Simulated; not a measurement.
Crystal: ZrAs.

```xyz
2
Lattice="2.9486 0.0000 0.0000 -1.4743 2.5535 0.0000 0.0000 0.0000 5.8101" Properties=species:S:1:pos:R:3 pbc="T T T"
Zr    0.0000    0.0000    2.2580
As    0.0000    0.0000    5.7292
```

The cell was built by a generator and needn't be a form met in nature.

| Item | Value |
| --- | --- |
| Program | unnamed code |
| Task | relaxation of cell and atoms |
| Functional | PBEsol0 |
| Potentials or basis | built-in PAW |
| Cutoff | 420 eV (not typed: the program's choice for these potentials) |
| k mesh | 5 × 5 × 3 |
| Occupations | fermi-dirac, width 0.05 eV |
| Spin | no spin polarisation |

At the start: volume 21.87 Å³/atom.

How do energy, volume and symmetry change on relaxing?

It ends after 10 steps and the volume is 22.52 Å³/atom (+3.0 %); space group P6/mmm (No. 191, to 0.05 Å).

Step by step:
```
step  energy change (eV)  largest force (eV/Å)  volume (Å³)
   1              0.0000                3.6611        43.75
   2             -0.8889                0.9719        46.61
   3             -1.1555                0.4031        44.98
   4             -1.1584                0.6697        44.08
   5             -1.1821                0.0177        45.75
   6             -1.1846                0.0469        45.05
   7             -1.1852                0.0025        45.02
   8             -1.1853                0.0001        45.04
   9             -1.1853                0.0000        45.04
  10             -1.1862                0.0000        45.04
```

Final structure:
```
Zr As
1.0
     3.14997    0.00000    0.00000
    -1.57499    2.72795    0.00000
     0.00000    0.00000    5.24109
Zr As
1 1
Direct
  0.00000 0.00000 0.43736
  0.00000 0.00000 0.93736
```

Caveat: the k mesh is coarse (spacing up to 0.49 Å⁻¹), so the values aren't converged, least of all with exact exchange; the plane-wave basis is chosen anew once the cell has moved, so the energies of steps on either side of that aren't comparable; the PAW data sets come from PBE, with cores solved anew for the run's functional, which leaves a small shift of forces and pressure.

A run of the PBEsol0 cell relaxation behind this (2 atoms in its input) took 2.1 min on 2 threads of Arm Neoverse V2, with a peak memory of 0.91 GiB. Launch command: `dft run input.yaml --threads 2 --pin off --max-ram 5632MiB --backend cpu --events-out ev --progress --plain --runs-dir out`. The host was shared, and the program was a development build.
